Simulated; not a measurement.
MgO built on the zincblende prototype, relaxed with r2SCAN. The symmetry is F-43m (No. 216, cubic); a = 4.564 Å in the conventional setting, 11.88 Å³ an atom. Around Mg lie 4 O at 1.98 Å; around O lie 4 Mg at 1.98 Å.

```xyz
2
Lattice="0.0000 2.2820 2.2820 2.2820 0.0000 2.2820 2.2820 2.2820 0.0000" Properties=species:S:1:pos:R:3 pbc="T T T"
Mg    0.0000    0.0000    0.0000
O     1.1410    1.1410    1.1410
```

4 runs of a plane-wave code on this cell differ in the functional (and in the settings that go with it). Levels are in eV from each run's valence top; v1 is the last filled band, c1 the first empty one.

Run A, mean stress -3.7 GPa (compression positive):
```
point      v4     v3     v2     v1    c1     c2
    Γ  -15.61   0.00   0.00   0.00  3.55  16.52
    X  -14.66  -2.56  -0.75  -0.75  6.10  11.34
    U  -14.68  -2.12  -1.66  -0.56  7.32  11.05
```

Run B, mean stress 0.0 GPa (compression positive):
```
point      v4     v3     v2     v1    c1     c2
    Γ  -16.84   0.00   0.00   0.00  4.34  17.97
    X  -15.97  -2.50  -0.74  -0.74  6.96  12.49
    U  -15.98  -2.07  -1.60  -0.55  8.19  12.17
```

Run C, mean stress -2.3 GPa (compression positive):
```
point      v4     v3     v2     v1     c1     c2
    Γ  -17.99   0.00   0.00   0.00   6.42  20.38
    X  -17.07  -2.69  -0.81  -0.81   9.08  14.78
    U  -17.08  -2.23  -1.73  -0.61  10.37  14.51
```

Run D, mean stress 0.0 GPa (compression positive):
```
point      v4     v3     v2     v1    c1     c2
    Γ  -17.40   0.00   0.00   0.00  5.98  19.66
    X  -16.45  -2.70  -0.81  -0.81  8.65  14.18
    U  -16.47  -2.24  -1.74  -0.61  9.93  13.92
```

Question: Match the runs to LDA, r2SCAN, PBE0, r2SCAN0.

Answer: A is LDA, B is r2SCAN, C is r2SCAN0, D is PBE0. In order of the gap: LDA 3.55, r2SCAN 4.34, PBE0 5.98, r2SCAN0 6.42 eV.

No spin polarisation and no zero-point or thermal motion; the cell was built from a prototype and may be hypothetical.

The stress of a hybrid is loosely converged in these runs.

The meshes of the hybrids are coarse, so their gaps aren't converged to the digits shown.

Wall times with 2 atoms in the input: LDA single point, 1.4 s; PBE band structure, 1.7 s; r2SCAN single point, 2.4 s; r2SCAN relaxation, 6.2 s; PBE relaxation, 8.8 s; PBE0 single point, 22 s; r2SCAN0 single point, 30 s. They ran on 2 threads (processor not recorded). Each time covers all that its run computed. The program was a development build.
